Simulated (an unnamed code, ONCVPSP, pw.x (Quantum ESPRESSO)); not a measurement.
zirconium (Zr): does the ONCV potential hold in the solid?

* Element: zirconium (Zr)
* Generator: ONCVPSP 4.0.1.1 (patched build)
* Type: optimised norm-conserving Vanderbilt (ONCV)
* Functional: PBE
* Relativity: scalar-relativistic
* Frozen core: [Kr]
* Valence charge: 4
* Reference configuration: 4d2.5 5s1.5
* Partial waves: 5s: rc 3.30 bohr, ncon 4, nbas 8, qcut 2.2 1/bohr, 2 projectors, debl 3.1 Ha; p scattering state at 0.04 Ha: rc 3.60 bohr, ncon 4, nbas 9, qcut 2.2 1/bohr, 2 projectors, debl 1.8 Ha; 4d: rc 3.05 bohr, ncon 4, nbas 8, qcut 6 1/bohr, 2 projectors, debl 3.6 Ha
* Local potential: polynomial inside 2.45 bohr (lpopt 2, dvloc0 0 Ha)
* Core correction: Teter function fitted to the true core (icmod 2), fcfact 0.35

In the p channel the program set the typed energies aside and used 0.050, 1.850 Ha.

Crystal test: bcc Zr in pw.x 7.5, no spin, 13³ k-points, Fermi–Dirac smearing 0.01 Ry, cutoffs 50/200 Ry. The reference is all-electron LAPW (unnamed code) with the same functional, mesh and smearing; V0 and B0 come from Birch–Murnaghan fits to the pressures at five volumes. Errors are pseudo minus all-electron; Δ is the rms difference of the E(V) curves that follow from these fits, minima aligned, over ±6 % about the mean V0. Mesh and smearing are coarse, so the numbers serve the comparison and aren't converged zero-temperature values; the lattice is a test structure that the element need not adopt.

```csv
V (Å³/atom),P all-electron (GPa),P pseudo (GPa)
21.920,4.41,2.46
22.497,1.91,0.08
23.074,-0.34,-2.06
23.651,-2.37,-4.00
24.228,-4.19,-5.74
```

All-electron: a0 = 3.582 Å (V0 = 22.98 Å³/atom), B0 = 86.4 GPa.

Pseudopotential: mean pressure error (GPa): -1.74; a0 (Å): 3.558; a0 error (%): -0.68; B0 error (%): +1.7; Δ (meV/atom): 8.8. The largest radius (3.60 bohr) exceeds half the bond length (2.93 bohr), so the spheres overlap, which is one possible source of error among others. This is a poor potential for the solid.

Task: At the middle volume, how do free energy and pressure move when the wave cutoff is lowered (ecutrho kept at four times it)?

Result:

| cutoff (Ry) | shift of F (meV/atom) | shift of P (GPa) |
| --- | --- | --- |
| 22 | +24.5 | -1.18 |
| 30 | +1.6 | -0.01 |
| 40 | +0.3 | +0.01 |

The run at the middle volume (84 k-points, 7 iterations) took about 6.4 s on one core of a shared host (AMD EPYC 9R45 96-Core Processor, 96 threads, 376 GiB, load 81).
